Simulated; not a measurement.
The system is TiAs.

```xyz
2
Lattice="0.0000 2.8816 2.8816 2.8816 0.0000 2.8816 2.8816 2.8816 0.0000" Properties=species:S:1:pos:R:3 pbc="T T T"
Ti    0.0000    0.0000    0.0000
As    4.3224    4.3224    4.3224
```

The cell was built by a generator and needn't be a form met in nature.

- Program: an electronic-structure code
- Task: relaxation of cell and atoms
- Functional: PBEsol0
- Potentials or basis: built-in PAW
- Cutoff: 420 eV (not typed: the program's choice for these potentials)
- k mesh: 4 × 4 × 4
- Occupations: fermi-dirac, width 0.05 eV
- Spin: no spin polarisation

At the start: volume 23.93 Å³/atom.

**Question.** How do energy, volume and symmetry change on relaxing?

**Answer.** It ends after 5 steps and the volume is 22.80 Å³/atom (-4.7 %); space group F-43m (No. 216, to 0.05 Å).

The path:
```csv
step,energy change (eV),largest force (eV/Å),volume (Å³)
1,0.0000,0.0000,47.85
2,-0.0284,0.0000,45.25
3,-0.0291,0.0000,45.62
4,-0.0291,0.0000,45.60
5,-0.0287,0.0000,45.60
```

Final structure:
```xyz
2
Lattice="0.0000 2.8355 2.8355 2.8355 0.0000 2.8355 2.8355 2.8355 0.0000" Properties=species:S:1:pos:R:3 pbc="T T T"
Ti    0.0000    0.0000    0.0000
As    4.2533    4.2533    4.2533
```

Caveat: the k mesh is coarse (spacing up to 0.47 Å⁻¹), so the values aren't converged, least of all with exact exchange; the plane-wave basis is chosen anew once the cell has moved, so the energies of steps on either side of that aren't comparable; the PAW data sets come from PBE, with cores solved anew for the run's functional, which leaves a small shift of forces and pressure.

Timing: the PBEsol0 cell relaxation behind this (2 atoms in its input) took 28 s of wall time on one NVIDIA H100 GPU, with 2 threads of AMD EPYC 7R13 (Zen 3). The host was shared with other jobs. The program was a development build.
